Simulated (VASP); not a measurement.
A run of VASP 6.6.1 is set up as follows.

Contents of INCAR:

```
SYSTEM = HgS
PREC = Accurate
ENCUT = 520
EDIFF = 1E-6
ISMEAR = -1
SIGMA = 0.15
LREAL = .FALSE.
LASPH = .TRUE.
NELM = 60
ALGO = Fast
ISIF = 2
LWAVE = .FALSE.
LCHARG = .FALSE.
NBANDS = 16
```

The input KPOINTS:

```
regular mesh
0
G
  14 14 14
  0 0 0
```

Contents of POSCAR:

```
HgS
1.0
    0.0000000000      2.7336000000      2.7336000000
    2.7336000000      0.0000000000      2.7336000000
    2.7336000000      2.7336000000      0.0000000000
Hg S
1 1
Direct
    0.0000000000      0.0000000000      0.0000000000
    0.5000000000      0.5000000000      0.5000000000
```

Potentials or basis: VASP PAW LDA potentials, release 64 (Hg, S).

Run with:

```sh
$ cat potpaw_LDA.64/Hg/POTCAR potpaw_LDA.64/S/POTCAR > POTCAR
$ mpirun -np 1 vasp_std > vasp.out
```

(1) Predict the band gap on the k mesh.

(2) Predict the pressure.

## Answers

(1) none (metal or under the smearing width).

(2) -2.3 GPa.

Run time: the LDA single point behind this (2 atoms in its input) took 94 s on one MPI rank of Intel Xeon Platinum 8175M (Skylake/Cascade Lake). The host was shared with other jobs.
